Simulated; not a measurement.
Level of theory: DFT PBE, scalar-relativistic, plane waves, PAW. All cells share a 420 eV cutoff and Γ-centred k meshes spaced at most about 0.3 Å⁻¹ (about 0.25 or finer for metals, 2π included). No spin polarisation.

Temperature and zero-point effects are left out.

Two relaxed structures of Cd₂P:

A.

```
Cd P
1.0
     2.15483    1.24409    4.28870
    -2.15483    1.24409    4.28870
     0.00000   -2.48818    4.28870
Cd P
2 1
Direct
  0.76291 0.76291 0.76291
  0.23709 0.23709 0.23709
  0.00000 0.00000 0.00000
```

B.

```
Cd P
1.0
    -3.50064    3.50064    2.59626
     3.50064   -3.50064    2.59626
     3.50064    3.50064   -2.59626
Cd P
4 2
Direct
  0.65017 0.15018 0.80035
  0.15018 0.34982 0.50000
  0.34982 0.84983 0.19965
  0.84983 0.65017 0.50000
  0.25000 0.25000 0.00000
  0.75000 0.75000 0.00000
```

Problem. Which is lower in energy, and by how much?

Solution. A is lower, by 134 meV/atom. A has space group R-3m (No. 166), 23.0 Å³/atom and no gap on its mesh; B has space group I4/mcm (No. 140), 21.2 Å³/atom and no gap. Counting P atoms around Cd (those within 1.25 times the shortest such distance or 1.15 times the sum of covalent radii; a plus sign parts nearer from farther groups; the shortest distance is added where it is long for a bond), A has Cd 3+1 and B has Cd 4 from 3.0 Å. The lower one is the more open, so pressure narrows the difference. Even the lower one lies +0.08 eV/atom against the reference forms of the elements (uncorrected), so neither is stable at this level. In A, around Cd lie 3 P at 2.78 Å, 1 P at 3.05 Å, 3 Cd at 3.08 Å and 3 Cd at 3.51 Å; P is surrounded by 6 Cd at 2.78 Å and 2 Cd at 3.05 Å. In B, Cd has 4 P at 2.96 Å, 1 Cd at 2.97 Å, 6 Cd at 3.26–3.34 Å and 4 Cd at 3.77 Å; around P lie 2 P at 2.60 Å and 8 Cd at 2.96 Å. Both come from invented guesses.

In R-3m an odd number of electrons in the primitive cell allows no gap without spin; a larger cell or a magnetic state could open one. Cells relaxed within their symmetry can be saddle points.
